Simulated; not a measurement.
Relaxing yttrium (bcc)

Level of theory: DFT, r2SCAN, plane waves (500 eV) with PAW, scalar-relativistic. The PAW files were generated under PBE, with cores re-solved for the functional.

k-point mesh 11×11×11, Fermi-Dirac smearing 0.1 eV, no spin polarisation. Cell and atoms relax.

Starting structure:

```yaml
crystal:
  lattice:
    - [-2.0208580385, 2.0208580385, 2.0208580385]
    - [2.0208580385, -2.0208580385, 2.0208580385]
    - [2.0208580385, 2.0208580385, -2.0208580385]
  atoms:
    - { symbol: "Y", position: [0.0, 0.0, 0.0] }
hamiltonian:
  xc: r2scan
  pseudopotentials:
    kind: paw
    paw:
      "Y": "pseudopotentials/Y.paw"
basis:
  ecutwfc: 500
  fft_grid_basis: typed
kpoints:
  mp_grid: { grid: [11, 11, 11], shift: [0, 0, 0] }
magnetization:
  spin_polarized: false
scf:
  occupations: { method: fermi_dirac, width: 0.1 }
relax:
  max_steps: 60
  f_tol: 0.01
  cell: {}
```

Q: What cell does the relaxation end in?

A: Im-3m with a = 4.071 Å; 33.73 Å³ per atom against 33.01 at the start (2.2 %).

Q: How much energy does the relaxation gain?

A: 1.9 meV per atom.

The r2SCAN relaxation behind this took 17 s of wall time on one thread of Intel Xeon Platinum 8259CL (Skylake/Cascade Lake). The command was `dft run input.yaml --threads 1 --pin off --max-ram 3584MiB --backend cpu --events-out ev --progress --plain --runs-dir out`. The host was shared, and the program was a development build.
